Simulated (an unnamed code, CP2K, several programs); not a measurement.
Energy against volume for Ag₂S built on the antifluorite prototype, at fixed shape and fractional coordinates, computed by several methods (PBE and r2SCAN, where shown, with plane waves in the unnamed code); the cell shown is that of r2SCAN. The symmetry is Fm-3m (No. 225, cubic); a = 6.193 Å in the conventional setting, 19.80 Å³ an atom. S is surrounded by 8 Ag at 2.68 Å; Ag is surrounded by 4 S at 2.68 Å. Spin-unpolarised throughout. Whether this structure exists isn't addressed. Energies count from each curve's lowest point; fits are third-order Birch-Murnaghan.

```
CELL_PARAMETERS angstrom
0.00000 3.09666 3.09666
3.09666 0.00000 3.09666
3.09666 3.09666 0.00000
ATOMIC_POSITIONS crystal
S 0.00000 0.00000 0.00000
Ag 0.25000 0.25000 0.25000
Ag 0.75000 0.75000 0.75000
```

light PBE (260 eV and a coarse mesh), on the shape of the cell shown:
```
V (Å³/atom)  E (meV/atom)
     18.213         52.42
     19.005         23.05
     19.797         18.61
     20.588         18.35
     21.380          0.00
     22.172         16.44
```
The points scatter about the fit by more than 0.3 meV an atom, since at so low a cutoff the number of plane waves jumps with the volume, so no fit is quoted.

r2SCAN, on the shape of its own relaxed cell:
```
V (Å³/atom)  E (meV/atom)
     18.609         17.94
     19.203          4.17
     19.797          0.00
     20.390          3.85
     20.984         14.36
```
V₀ = 19.79 Å³ an atom and B₀ = 72 GPa.

PBE/SZV (CP2K), on the shape of the cell shown:
```csv
V (Å³/atom),E (meV/atom)
17.421,211.75
18.609,85.60
19.797,20.80
20.984,0.00
22.172,10.91
```
V₀ = 21.11 Å³ an atom and B₀ = 73 GPa.

PBE/DZVP (CP2K), on the shape of the cell shown:
```tsv
V (Å³/atom)	E (meV/atom)
17.421	121.43
18.609	37.70
19.797	2.11
20.984	0.00
22.172	21.20
```
V₀ = 20.46 Å³ an atom and B₀ = 63 GPa.

PBE, on the shape of its own relaxed cell:

| V (Å³/atom) | E (meV/atom) |
| --- | --- |
| 18.995 | 17.00 |
| 19.601 | 4.09 |
| 20.208 | 0.00 |
| 20.814 | 3.24 |
| 21.420 | 12.53 |

V₀ = 20.22 Å³ an atom and B₀ = 64 GPa.

Wall-clock times with 3 atoms in the input, where recorded: PBE single point in the unnamed code (11 runs), 0.32 to 0.61 s each; r2SCAN single point in the unnamed code (5 runs), 1.4 to 1.9 s each. They ran on 2 threads of Intel Xeon Platinum 8488C (Sapphire Rapids). The times give a sense of scale. The hosts were shared, so the times are rough. The unnamed code was a development build.
